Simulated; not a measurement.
## Structures of CdMo₃: which is lowest?

Plane-wave DFT with scalar-relativistic PAW potentials, cutoff 420 eV, Γ-centred meshes chosen by cell and gap, Gaussian smearing with energies taken to zero width. Every cell was relaxed (cell and atoms) in a run of its own, within the symmetry of its start. Functional: PBE.

Relaxed structures (starts from databases or built by putting these elements on another compound's sites):
A. Pm-3n, 8 atoms in the computed cell, a = 5.095 Å; sites (symmetry × multiplicity) Cd m-3. × 2, Mo -4m.2 × 6; start: built
B. Pm-3m, 4 atoms in the computed cell, a = 4.039 Å; sites (symmetry × multiplicity) Cd m-3m × 1, Mo 4/mm.m × 3; start: built

Task: Rank them by energy. Could pressure change the order?

Result:
```tsv
structure	group	E − E(lowest) (meV/atom)	V (Å³/atom)	gap on mesh (eV)
A	Pm-3n	0.0	16.53	0.00
B	Pm-3m	80	16.47	0.00
```

A is lowest, 80 meV/atom under B. The two lowest differ in volume by under 3 %, too little for a first-order estimate of what pressure does to that pair (other pairs aren't weighed here); with rigid cells even 3 % in favour of the higher one would need about 26 GPa. Other structures may lie lower than all of these, and vibrations aren't counted.

Timing: of two timed runs behind this (PBE cell relaxation; inputs of 4 to 8 atoms), the shorter needed 63 s of wall time and the longer 91 s, on one thread of Arm Neoverse V1. Launch command: `dft run input.yaml --threads 1 --pin off --max-ram 2560MiB --backend cpu --events-out ev --progress --plain --runs-dir out`. The hosts were shared with other jobs. The program was a development build.
